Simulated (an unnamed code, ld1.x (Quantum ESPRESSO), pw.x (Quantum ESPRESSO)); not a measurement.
**From atom to crystal: TM potential for niobium**

| Property | Result |
| --- | --- |
| Element | Nb (Z = 41) |
| Generator | ld1.x (Quantum ESPRESSO) 7.5 |
| Type | norm-conserving Troullier–Martins (Kleinman–Bylander form) |
| Functional | PBE |
| Relativity | scalar-relativistic |
| Frozen core | [Kr] |
| Valence charge | 5 |
| Reference configuration | 4d4 5s1 5p0 |
| Partial waves | 5p (bound, empty): rc 3.40 bohr; 4d (bound): rc 1.95 bohr; 5s (bound): rc 2.40 bohr |
| Local potential | the s channel |
| Core correction | none |

Crystal test: fcc Nb in pw.x 7.5, no spin, 13³ k-points, Fermi–Dirac smearing 0.01 Ry, cutoffs 50/200 Ry. The reference is all-electron LAPW (unnamed code) with the same functional, mesh and smearing; V0 and B0 come from Birch–Murnaghan fits to the pressures at five volumes. Errors are pseudo minus all-electron; Δ is the rms difference of the E(V) curves that follow from these fits, minima aligned, over ±6 % about the mean V0. Mesh and smearing are coarse, so the numbers serve the comparison and aren't converged zero-temperature values; the lattice is a test structure that the element need not adopt.

```
V (Å³/atom)  P all-electron (GPa)  P pseudo (GPa)
     17.835                  9.53           19.52
     18.305                  4.63           13.89
     18.774                  0.27            8.87
     19.243                 -3.60            4.39
     19.713                 -7.05            0.39
```

All-electron: a0 = 4.221 Å (V0 = 18.81 Å³/atom), B0 = 163.2 GPa.

Pseudopotential: mean pressure error (GPa): +8.66. The pressure does not cross zero within the volumes sampled, so no fit is given. The largest radius (3.40 bohr) exceeds half the bond length (2.82 bohr), so the spheres overlap, which is one possible source of error among others. This is a poor potential for the solid.

Task: At the middle volume, how do free energy and pressure move when the wave cutoff is lowered (ecutrho kept at four times it)?

Result:

```tsv
cutoff (Ry)	shift of F (meV/atom)	shift of P (GPa)
22	+1736.9	-45.80
30	+234.0	-10.61
40	+8.3	-0.74
```

The run at the middle volume (84 k-points, 8 iterations) took about 5 s on one core of a shared host (Neoverse-V1, 32 threads, 247 GiB, load 10).
